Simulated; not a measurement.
What DFT gives for PbI₃

```yaml
crystal:
  lattice:
    - [7.51728, 0.00000, 0.00000]
    - [-3.75864, 6.51015, 0.00000]
    - [-3.75864, 2.17005, 6.98870]
  atoms:
    - { symbol: I, position: [0.07123, 0.58246, 0.24936] }
    - { symbol: I, position: [0.41754, 0.23941, 0.24936] }
    - { symbol: I, position: [0.76059, 0.92877, 0.24936] }
    - { symbol: I, position: [0.92877, 0.41754, 0.75064] }
    - { symbol: I, position: [0.58246, 0.76059, 0.75064] }
    - { symbol: I, position: [0.23941, 0.07123, 0.75064] }
    - { symbol: Pb, position: [0.16627, 0.83373, 0.49881] }
    - { symbol: Pb, position: [0.83373, 0.16627, 0.50119] }
```

Level: PBE, no spin polarisation; 420 eV; 6×6×6 Γ-centred mesh; fermi-dirac occupations (width 0.1 eV); the program, fixed geometry.

- At the Fermi level: It is a metal on this mesh, though the bands barely overlap, with about 7.9 states/eV a cell as the mean within 0.25 eV of the Fermi level, mostly I p (80 %) and Pb s (18 %).
- Stress: The pressure is 2.9 GPa (compression positive), so with the atoms held at these fractions the cell would first expand.
- Charges: Bader charges in e: Pb +0.93, I -0.31. In the mean Pb gives up most and I takes most.
- Formation energy: -0.30 eV an atom against the elements' usual phases (free molecules for gases, crystals otherwise, with no correction for O₂ or N₂), so it is bound against them; other compounds may still compete. Relaxing would lower it.

Origin: a known structure type with other elements, at an estimated volume, so it need not be a known compound.

Cost: the run behind this (8 atoms in its input) took 88 s on one thread (processor not recorded). The program was a development build.
